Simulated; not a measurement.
# Al4W: what a guessed cell relaxes into, part 2 of 2

The task: take a trial cell of Al4W to zero force and stress.

DFT PBE, scalar-relativistic, plane waves, PAW. Earlier steps stand in the parts before.

## Step 4: Relaxation on the finer mesh

The end of the coarse run is made exact in the group found at a tolerance of 0.06 Å and reduced to its primitive cell.

File input.yaml:

```yaml
crystal:
  lattice:
    - [4.9222753003, 0.0, 0.0]
    - [0.0, 4.9222753003, 0.0]
    - [0.0, 0.0, 4.9222753003]
  atoms:
    - { symbol: Al, position: [0.0, 0.5, 0.5] }
    - { symbol: Al, position: [0.5, 0.5, 0.0] }
    - { symbol: Al, position: [0.5, 0.0, 0.5] }
    - { symbol: Al, position: [0.0, 0.0, 0.0] }
    - { symbol: W, position: [0.5, 0.5, 0.5] }
basis:
  ecutwfc: 420
kpoints:
  mp_grid: { grid: [8, 8, 8] }
hamiltonian:
  xc: pbe
scf:
  occupations: { method: gaussian, width: 0.1 }
output:
  forces: true
  stress: true
  eigenvalues: true
  write_density: true
  write_potential: true
  elf: true
  volumetric_format: npy
relax:
  adjacent_minimum: "off"
  f_tol: 0.01
  max_steps: 80
  cell: { stress_tol: 0.05 }
```

On the command line:

```
dft run input.yaml --threads 1 --pin off --max-ram 2560MiB --backend cpu --events-out ev --progress --plain --runs-dir out
```

Output, shortened:

```text
Warning: RAYON_NUM_THREADS=1 ignored (pool sized by the plan → 1); use --threads N
[...]
Pseudopotentials: kind: paw
Pseudopotential: Al, paw, valence charge 3, recommended cutoff 420 eV (normal), Al.paw
Pseudopotential: W, paw, valence charge 14, recommended cutoff 420 eV (normal), W.paw
Functional definition: PBE
[...]
Crystal: 5 atoms, lattice volume = 119.261 Å³
Basis set: ecut = 420 eV, 2325 PW (Γ), exchange–correlation on 72×72×72 points (8 copies of the dense FFT grid, shifted against one another)
Bands: 18, of which v1, the nominal top of the filled ones, is band 13 counted from 1 (12 counted from 0)
Symmetry: 48 space group operations
Space group: Pm-3m (ITA 221), of the structure as read, at distance tolerance 4.9e-5 Å
k-points: 35 of 512
[...]
SCF iter   1: F=—  HF=-12530.793857 eV  |F-HF|=—  |Δ(HF+E_count)|=         —  Δρ=5.76e-3  dr2=1.69e-1  ethr=1.77e-3  ⟨swp⟩=5.9  Hψ=3430  notcnv=0
[...]
--- Stress (GPa, compression-positive) ---
       -0.021859       0.000000       0.000000
        0.000000      -0.021859       0.000000
       -0.000000       0.000000      -0.021859
  P = ⅓ Tr σ = -0.0219 GPa (-0.219 kbar)
--- Band table (eV; the first three rows and the last of 35) ---
  k-point 0: bands = ["-66.6367", "-31.0368", "-31.0368", "-31.0368", "-2.1674", "2.0371", "2.0371", "3.4169", "4.4106", "4.4106", "4.4106", "5.5564", "5.5564", "5.5564", "8.6738", "8.6738", "9.3942", "9.3942"]
[...]
--- Relaxed structure (1 steps of the walk, 1 accepted, 1 SCFs on fresh bases) ---
  F+E_penalty+E_count = -12530.76689443 eV   max|allowed force component| = 6.043e-29 eV/Å   (the final SCF, on the basis selected at the relaxed cell)
  cell:  # Å, volume = 119.2608 Å³
    - [4.9222753003, 0.0, 0.0]
    - [0.0, 4.9222753003, 0.0]
    - [0.0, 0.0, 4.9222753003]
  atoms:
    - { symbol: Al, position: [0.0, 0.5, 0.5] }
    - { symbol: Al, position: [0.5, 0.5, 0.0] }
    - { symbol: Al, position: [0.5, 0.0, 0.5] }
    - { symbol: Al, position: [0.0, 0.0, 0.0] }
    - { symbol: W, position: [0.5, 0.5, 0.5] }
```

Run time: 8.8 s. Hardware: 1 thread of Arm Neoverse V2, shared host; peak memory 0.39 GiB.

Relaxation path:

| step | energy from step 1 (eV/cell) | largest force component (eV/Å) | pressure (GPa) | volume (Å³) |
| --- | --- | --- | --- | --- |
| 1 | 0.0000 | 0.0000 | -0.02 | 119.26 |
| 2 | 0.0000 | 0.0000 | -0.02 | 119.26 |

Step 1 is the start. Step 2 repeats the geometry before it on a plane-wave basis chosen anew for that cell, so its energy need not be comparable with the rows above.

|  | before | after | change |
| --- | --- | --- | --- |
| a (Å) | 4.922 | 4.922 | 0.0 % |
| b (Å) | 4.922 | 4.922 | 0.0 % |
| c (Å) | 4.922 | 4.922 | 0.0 % |
| volume (Å³/atom) | 23.85 | 23.85 | 0.0 % |
| shortest distance (Å) | 2.461 | 2.461 | 0.0 % |
| space group (0.01 Å) | Pm-3m | Pm-3m | same |

The run keeps the 48 symmetry operations of the start, so it could not have lowered the symmetry.

Density in a lattice plane of the grid's cell (edges 4.92 and 4.92 Å, at 0.500 of the third edge), which holds Al and W.

Values in e/Å³, 12 rows by 12 columns:
```
0.03 0.04 0.06 0.11 0.18 0.15 0.12 0.15 0.18 0.11 0.06 0.04
0.06 0.06 0.08 0.13 0.22 0.30 0.33 0.30 0.22 0.13 0.08 0.06
0.11 0.11 0.13 0.17 0.25 0.40 0.50 0.40 0.25 0.17 0.13 0.11
0.14 0.18 0.22 0.25 0.42 1.11 1.78 1.11 0.42 0.25 0.22 0.18
0.09 0.15 0.30 0.40 1.11 3.75 4.97 3.75 1.11 0.40 0.30 0.15
0.07 0.12 0.33 0.50 1.78 4.97 4.37 4.97 1.78 0.50 0.33 0.12
0.09 0.15 0.30 0.40 1.11 3.75 4.97 3.75 1.11 0.40 0.30 0.15
0.14 0.18 0.22 0.25 0.42 1.11 1.78 1.11 0.42 0.25 0.22 0.18
0.11 0.11 0.13 0.17 0.25 0.40 0.50 0.40 0.25 0.17 0.13 0.11
0.06 0.06 0.08 0.13 0.22 0.30 0.33 0.30 0.22 0.13 0.08 0.06
0.03 0.04 0.06 0.11 0.18 0.15 0.12 0.15 0.18 0.11 0.06 0.04
0.03 0.03 0.06 0.11 0.14 0.09 0.07 0.09 0.14 0.11 0.06 0.03
```
Columns run along the first of these edges and rows up along the second, over one cell in 12 and 12 even steps from the bottom left corner. Atoms in the plane (fractional): Al at (0.00, 0.50), Al at (0.50, 0.00), W at (0.50, 0.50).

ELF in the same plane.

Values, 12 rows by 12 columns:
```
0.06 0.10 0.25 0.52 0.61 0.22 0.04 0.22 0.61 0.52 0.25 0.10
0.20 0.25 0.38 0.56 0.72 0.74 0.68 0.74 0.72 0.56 0.38 0.25
0.45 0.52 0.56 0.51 0.47 0.50 0.52 0.50 0.47 0.51 0.56 0.52
0.37 0.61 0.72 0.47 0.25 0.40 0.56 0.40 0.25 0.47 0.72 0.61
0.11 0.22 0.74 0.50 0.40 0.67 0.59 0.67 0.40 0.50 0.74 0.22
0.51 0.04 0.68 0.52 0.56 0.59 0.09 0.59 0.56 0.52 0.68 0.04
0.11 0.22 0.74 0.50 0.40 0.67 0.59 0.67 0.40 0.50 0.74 0.22
0.37 0.61 0.72 0.47 0.25 0.40 0.56 0.40 0.25 0.47 0.72 0.61
0.45 0.52 0.56 0.51 0.47 0.50 0.52 0.50 0.47 0.51 0.56 0.52
0.20 0.25 0.38 0.56 0.72 0.74 0.68 0.74 0.72 0.56 0.38 0.25
0.06 0.10 0.25 0.52 0.61 0.22 0.04 0.22 0.61 0.52 0.25 0.10
0.02 0.06 0.20 0.45 0.37 0.11 0.51 0.11 0.37 0.45 0.20 0.06
```
Columns run along the first of these edges and rows up along the second, over one cell in 12 and 12 even steps from the bottom left corner. Atoms in the plane (fractional): Al at (0.00, 0.50), Al at (0.50, 0.00), W at (0.50, 0.50).

Both are smooth fields of the valence electrons: close to the nuclei they are not physical.

Outside the cores ELF peaks at 0.86 in the shell around Al, 0.9 Å from Al; 0.76 beside Al, off the lines to its neighbours, 1.1 Å from Al.

## Step 5: Results

What follows sums up all 2 parts. Changes of volume or cell count from the first structure of part 1.

| quantity | value |
| --- | --- |
| symmetry at the end (tolerance 0.05 Å) | space group Pm-3m (No. 221) |
| conventional cell | a = 4.922 Å, b = 4.922 Å, c = 4.922 Å, α = 90.00°, β = 90.00°, γ = 90.00° |
| volume | 23.85 Å³/atom |
| energy over the elements | +0.82 eV/atom |
| gap on the mesh | none (metal) |

The space group Pm-3m (No. 221) is kept, and the volume per atom grows by 67.6 % from the first guess. With a positive formation energy it can't be a ground state. No finished test with a distortion of lower symmetry is shown, so the end may be a saddle point. The runs treat W without spin-orbit coupling.
